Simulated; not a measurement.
What does the program print for the nuclei with this input?

The cell is a structure deposited in the COD, relaxed with PBE at fixed cell and then changed (volume scaled by 0.95).

```yaml
crystal:
  lattice:
    - [4.9054073867, 0.0, 0.0]
    - [0.0, 4.9643902411, 0.0]
    - [-0.8700855759, 0.0, 5.0372537272]
  atoms:
    - { symbol: Ta, position: [0.2937581954, 0.0456565804, 0.215885536] }
    - { symbol: Ta, position: [0.7062418046, 0.5456565804, 0.284114464] }
    - { symbol: Ta, position: [0.7062418046, 0.9543434196, 0.784114464] }
    - { symbol: Ta, position: [0.2937581954, 0.4543434196, 0.715885536] }
    - { symbol: "N", position: [0.4428500644, 0.7558901684, 0.479788658] }
    - { symbol: "N", position: [0.5571499356, 0.2558901684, 0.020211342] }
    - { symbol: "N", position: [0.5571499356, 0.2441098316, 0.520211342] }
    - { symbol: "N", position: [0.4428500644, 0.7441098316, 0.979788658] }
    - { symbol: O, position: [0.0620955477, 0.3258306371, 0.3467084211] }
    - { symbol: O, position: [0.9379044523, 0.8258306371, 0.1532915789] }
    - { symbol: O, position: [0.9379044523, 0.6741693629, 0.6532915789] }
    - { symbol: O, position: [0.0620955477, 0.1741693629, 0.8467084211] }
kpoints:
  mp_grid: { grid: [4, 4, 4] }
scf:
  occupations: { method: fermi_dirac, width: 0.02 }
hamiltonian:
  xc: pbe
  pseudopotentials: { kind: paw, frozen_core: stored }
output:
  forces: true
  stress: true
  populations: true
  efg: { quadrupole_moments_barn: { Ta: 3.17, "N": 0.02044, O: -0.02558 } }
```

```sh
dft run input.yaml --threads 1 --pin off --max-ram 3072MiB --backend cpu --events-out ev --progress --plain --runs-dir out
```

Of the output, the block on the nuclei alone is shown; the set-up, the SCF iterations, energies, forces and stress are cut. One atom of each set with nearly equal values is shown.

```
--- PAW observables at the nuclei: V_zz in 10²¹ V/m², potentials from the cell's mean, atoms counted from 1 ---
  atom   1  Ta V_zz =   -13.003991   η = 0.7457   by run symmetry: allowed   C_q = -996.7593 MHz
            electrostatic potential = -14494.405621 V   contact ρ = none
  atom   5  N  V_zz =    +1.232000   η = 0.4901   by run symmetry: allowed   C_q = +0.6089 MHz
            electrostatic potential = -525.476206 V   contact ρ = none
  atom   9  O  V_zz =    -2.631017   η = 0.8959   by run symmetry: allowed   C_q = +1.6273 MHz
            electrostatic potential = -632.863399 V   contact ρ = none
```

The run took 16 s of wall time (16 s of CPU time) and 0.54 GiB at its peak, on 1 thread of Intel Xeon Platinum 8375C CPU @ 2.90GHz (Ice Lake) (x86_64; 8 cores open to the job, memory cap 3.0 GiB, no GPU), a shared host with a load of 0.7 a core.

Without spin–orbit coupling the gradients at and beside Ta can be off by some per cent, at some sites by more. At this changed cell the PBE pressure is 20 GPa. The atoms aren't relaxed in the changed cell (largest force 0.3 eV/Å).
